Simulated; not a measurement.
Al2GaP3, ordered on the zincblende lattice (I-4m2) with 6 atoms a cell at its r2SCAN geometry, run at 3 levels of theory. (Calculated; spin-unpolarised; the phase may be known or hypothetical.)

The r2SCAN input:
```yaml
crystal:
  lattice:
    - [-1.9346277628, 1.9346277628, 8.2009602482]
    - [1.9346277628, -1.9346277628, 8.2009602482]
    - [1.9346277628, 1.9346277628, -8.2009602482]
  atoms:
    - { symbol: Al, position: [0.8335565891, 0.8335565891, 0.0] }
    - { symbol: P, position: [0.25, 0.75, 0.5] }
    - { symbol: Al, position: [0.1664434109, 0.1664434109, 0.0] }
    - { symbol: P, position: [0.5832411642, 0.0832411642, 0.5] }
    - { symbol: Ga, position: [0.5, 0.5, 0.0] }
    - { symbol: P, position: [0.9167588358, 0.4167588358, 0.5] }
kpoints:
  mp_grid: { grid: [10, 10, 10] }
  band_path:
    path:
      - [0.0, 0.0, 0.0]
      - [0.0, 0.0, 0.5]
      - [0.25, 0.25, 0.25]
      - [0.0, 0.5, 0.0]
      - [0.5, 0.5, -0.5]
      - [0.263912508, 0.736087492, -0.263912508]
      - [-0.263912508, 0.263912508, 0.263912508]
      - [-0.027825016, 0.027825016, 0.5]
      - [0.5, 0.5, -0.027825016]
    npoints: 1
hamiltonian:
  xc: r2scan
scf:
  occupations: { method: fixed }
  n_extra_bands: 5
output:
  forces: true
  stress: true
  eigenvalues: true
```

Main results, then, where recorded, the levels near the gap in eV from the Fermi energy (columns number the bands from 0), one row a point of the path (Γ, X, P, N, M, S, S₀, R, G):
```
Crystal: 6 atoms, lattice volume = 122.778 Å³
Symmetry: 8 space group operations
Space group: I-4m2 (ITA 119)
```
```
Basis set: ecut = 500 eV, 3097 PW (Γ), FFT grids on a1+a3, a2+a3, a3
k-points: 102 of 1000 (time reversal used)
SCF 1 converged in 7 iterations: F = -7152.603252 eV  dr2 = 2.57e-8
Free energy (F): -7152.603252 eV
Fermi energy:    5.475948 eV
--- Forces (eV/Å), atoms counted from 1 ---
  atom   1  Al      0.00000      0.00000    -0.00166
  atom   2  P       0.00000      0.00000      0.00000
  atom   3  Al      0.00000      0.00000      0.00166
  atom   4  P       0.00000      0.00000      0.00080
  atom   5  Ga      0.00000      0.00000      0.00000
  atom   6  P       0.00000      0.00000    -0.00080
--- Stress (GPa, compression-positive) ---
       -0.005554       0.000000       0.000000
        0.000000      -0.005554       0.000000
        0.000000       0.000000       0.009772
  P = ⅓ Tr σ = -0.0004 GPa (-0.004 kbar)
```
```tsv
band_13	band_14	band_15	band_16	band_17	band_18	band_19
-1.893	-0.016	0.000	0.000	2.174	2.573	3.132
-2.940	-2.916	-2.370	-2.370	1.906	2.508	3.584
-2.654	-2.631	-2.614	-2.546	2.341	2.539	2.813
-1.011	-0.976	-0.910	-0.888	2.729	3.906	4.018
-0.976	-0.976	-0.728	-0.728	1.929	2.493	3.615
-1.240	-1.121	-0.920	-0.837	2.855	3.569	3.882
-1.240	-1.121	-0.920	-0.837	2.855	3.569	3.882
-2.889	-2.856	-2.404	-2.396	1.968	2.570	3.602
-2.889	-2.856	-2.404	-2.396	1.968	2.570	3.602
```

With r2SCAN the valence top lies at Γ and the conduction bottom at X, 1.91 eV higher; the smallest vertical gap, at Γ, is 2.17 eV. The lowest empty level at M lies only 23 meV higher, so the place of the conduction bottom isn't settled.

HSE06. Against the first input these blocks differ (the band path and keys that only write files left aside):
```yaml
kpoints:
  mp_grid: { grid: [6, 6, 6] }
hamiltonian:
  xc: hse06
```

```
Basis set: ecut = 420 eV, 2431 PW (Γ), FFT grids on a1+a3, a2+a3, a3
k-points: 30 of 216 (time reversal used)
SCF 1 stopped early in 4 iterations: F = -7128.396801 eV  dr2 = 3.04e-5
Exchange kernel: α = 0.2500, screened, ω = 0.2079 Å⁻¹, Wigner–Seitz truncation, v(0) = 1046.7639 eV·Å³, q-mesh 6×6×6
SCF 2 stopped early in 8 iterations: F = -7131.486606 eV  dr2 = 8.69e-7
hybrid outer 1: dexx = +1.491e-2 eV, tail = 2.84e-5 eV
SCF 3 converged in 5 iterations: F = -7131.486456 eV  dr2 = 2.35e-9
hybrid outer 2: dexx = +1.135e-6 eV, tail = 1.88e-8 eV, Δε = 3.25e-3 eV, ΔF = 6.68e-3 eV/Å
Free energy (F): -7131.486455 eV
Fermi energy:    5.184720 eV
--- Forces (eV/Å), atoms counted from 1 ---
  atom   1  Al      0.00000      0.00000    -0.01387
  atom   2  P       0.00000      0.00000      0.00000
  atom   3  Al      0.00000      0.00000      0.01387
  atom   4  P       0.00000      0.00000      0.04487
  atom   5  Ga      0.00000      0.00000      0.00000
  atom   6  P       0.00000      0.00000    -0.04487
--- Stress (GPa, compression-positive) ---
        0.140898       0.000000       0.000000
        0.000000       0.140898       0.000000
        0.000000       0.000000       0.077836
  P = ⅓ Tr σ = 0.1199 GPa (1.199 kbar)
```
```tsv
band_13	band_14	band_15	band_16	band_17	band_18	band_19
-1.987	-0.012	0.000	0.000	2.600	2.974	3.538
-3.085	-3.060	-2.493	-2.492	2.269	2.953	3.995
-2.799	-2.760	-2.741	-2.675	2.720	2.916	3.295
-1.055	-1.033	-0.949	-0.915	3.153	4.355	4.452
-1.010	-1.010	-0.759	-0.759	2.292	2.945	4.109
-1.295	-1.172	-0.969	-0.866	3.312	3.933	4.325
-1.295	-1.172	-0.969	-0.866	3.312	3.933	4.325
-3.029	-3.000	-2.527	-2.520	2.333	3.018	4.013
-3.029	-3.000	-2.527	-2.520	2.333	3.018	4.013
```

HSE06 gives an indirect gap of 2.27 eV, from Γ to X; the least direct gap is 2.60 eV at Γ. The lowest empty level at M lies only 22 meV higher, so the place of the conduction bottom isn't settled. The mean stress, +0.1 GPa, is small, and the program warns that its thresholds are loose for a hybrid's stress.

PBE0. Against the first input these blocks differ (the band path and keys that only write files left aside):
```yaml
kpoints:
  mp_grid: { grid: [6, 6, 6] }
hamiltonian:
  xc: pbe0
```

```
Basis set: ecut = 420 eV, 2431 PW (Γ), FFT grids on a1+a3, a2+a3, a3
k-points: 30 of 216 (time reversal used)
SCF 1 stopped early in 4 iterations: F = -7128.398455 eV  dr2 = 2.34e-5
Exchange kernel: α = 0.2500, full range, Wigner–Seitz truncation, v(0) = 28679.9884 eV·Å³, q-mesh 6×6×6
SCF 2 stopped early in 7 iterations: F = -7132.398776 eV  dr2 = 5.03e-6
hybrid outer 1: dexx = +2.271e-2 eV, tail = 3.85e-5 eV
SCF 3 converged in 7 iterations: F = -7132.398676 eV  dr2 = 7.19e-10
hybrid outer 2: dexx = +3.130e-6 eV, tail = 2.36e-8 eV, Δε = 2.35e-3 eV, ΔF = 7.04e-3 eV/Å
Free energy (F): -7132.398676 eV
Fermi energy:    4.837752 eV
--- Forces (eV/Å), atoms counted from 1 ---
  atom   1  Al      0.00000      0.00000    -0.01351
  atom   2  P       0.00000      0.00000      0.00000
  atom   3  Al      0.00000      0.00000      0.01351
  atom   4  P       0.00000      0.00000      0.03576
  atom   5  Ga      0.00000      0.00000      0.00000
  atom   6  P       0.00000      0.00000    -0.03576
--- Stress (GPa, compression-positive) ---
       -0.025986       0.000000       0.000000
        0.000000      -0.025986       0.000000
        0.000000       0.000000      -0.082320
  P = ⅓ Tr σ = -0.0448 GPa (-0.448 kbar)
```
```tsv
band_13	band_14	band_15	band_16	band_17	band_18	band_19
-2.021	-0.007	0.000	0.000	3.269	3.649	4.208
-3.139	-3.115	-2.526	-2.525	2.939	3.632	4.693
-2.843	-2.799	-2.782	-2.716	3.398	3.596	3.979
-1.075	-1.052	-0.961	-0.927	3.821	5.046	5.145
-1.032	-1.032	-0.774	-0.774	2.964	3.626	4.796
-1.313	-1.194	-0.987	-0.877	3.982	4.615	5.016
-1.313	-1.194	-0.987	-0.877	3.982	4.615	5.016
-3.083	-3.054	-2.561	-2.554	3.004	3.697	4.711
-3.083	-3.054	-2.561	-2.554	3.004	3.697	4.711
```

The PBE0 gap is indirect, 2.94 eV (Γ to X), below the direct gap of 3.27 eV at Γ. The lowest empty level at M lies only 25 meV higher, so the place of the conduction bottom isn't settled. The mean stress, 0.0 GPa, is small, and the program warns that its thresholds are loose for a hybrid's stress.

The hybrids run on coarser meshes, which limits their stresses and small splittings of levels.

Totals of different functionals can't be compared.

The runs are scalar-relativistic, without spin-orbit coupling.

Wall times with 6 atoms in the input: PBE band structure, 15 s on 2 threads; r2SCAN single point, 25 s on 2 threads; PBE relaxation, 35 s on 2 threads; r2SCAN relaxation, 49 s on 2 threads; HSE06 single point, 73 s on one NVIDIA H100 GPU, with 2 threads; PBE0 single point, 97 s on one NVIDIA H100 GPU, with 2 threads. They ran on 2 threads of AMD EPYC 7R13 (Zen 3), plus one NVIDIA H100 GPU for 2 of the runs. The times give a sense of scale, and aren't a controlled comparison. The hosts were shared, so the times are rough. The program was a development build.
